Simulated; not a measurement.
These are results of an electronic-structure code, DFT PBE, scalar-relativistic, plane waves, PAW, not measurements. Settings: cutoff 420 eV, Γ-centred meshes spaced at most about 0.3 Å⁻¹, and about 0.25 Å⁻¹ or finer for metals (2π included), Gaussian smearing. Spin is collinear in cells that carry moments; the others ran without spin or lost their moments.

Each guess is relaxed in cell and atoms at zero pressure, on a coarse mesh first where it starts far from rest and then on a converged one. The steps can't lower the symmetry of the start, but it can rise. Energies are static (0 K, no zero-point motion).

Two unrelaxed guesses for Hf2Ge3Ru:

A.

```xyz
6
Lattice="3.2625 0.0000 0.0000 0.0000 3.2625 0.0000 0.0000 0.0000 9.7538" Properties=species:S:1:pos:R:3 pbc="T T T"
Hf    0.0000    0.0000    3.2603
Hf    0.0000    0.0000    6.4935
Ge    1.6312    1.6312    1.7922
Ge    1.6312    1.6312    4.8769
Ge    1.6312    1.6312    7.9617
Ru    0.0000    0.0000    0.0000
```

B.

```xyz
6
Lattice="4.4069 0.0000 0.0000 0.0000 4.4069 0.0000 0.0000 0.0000 6.5688" Properties=species:S:1:pos:R:3 pbc="T T T"
Hf    0.0000    2.2034    3.2844
Hf    2.2034    0.0000    3.2844
Ge    2.2034    2.2034    2.2919
Ge    2.2034    2.2034    4.2770
Ge    2.2034    2.2034    0.0000
Ru    0.0000    0.0000    0.0000
```

Question: Which guess leads to the lower structure, and by how much?

Answer: A ends lower, by 1.19 eV/atom. A: P4/mmm at 17.3 Å³/atom → P4/mmm at 17.0 Å³/atom; B: P4/mmm at 21.3 Å³/atom → P4/mmm at 23.2 Å³/atom. Counting Ge atoms around Hf and Ru (those within 1.25 times the shortest such distance or 1.15 times the sum of covalent radii), the end of A has Hf 8, Ru 8 and the end of B has Hf 4, Ru 4. The end of B holds Ge–Ge units of three or more atoms (shortest 2.49 Å); in the end of A the shortest Ge–Ge distance is 2.95 Å, near bonding range too. End of A. Conventional cell: a = 3.080 Å, c = 10.723 Å. Around Hf lie 8 Ge at 2.89–2.94 Å, 4 Hf at 3.08 Å and 1 Ru at 3.38 Å; around Ge on a site of symmetry 4mm lie 4 Ru at 2.63 Å, 4 Hf at 2.89 Å and 5 Ge at 2.95–3.08 Å; around Ru lie 8 Ge at 2.63 Å, 4 Ru at 3.08 Å and 2 Hf at 3.38 Å; 1 more site not described. End of B. Conventional cell: a = 3.948 Å, c = 8.923 Å. Hf has 4 Ge at 2.79 Å and 4 Hf at 2.79 Å; around Ge on a site of symmetry 4mm lie 1 Ge at 2.49 Å and 4 Hf at 2.79 Å; around Ru lie 4 Ge at 2.79 Å; 1 more site not described.

Ends held by symmetry can be saddle points. These runs have no spin–orbit coupling, which can matter for Hf. The magnetic state reached may not be the lowest. Some candidate types were left out of the draw beforehand, so a known form may be missing.
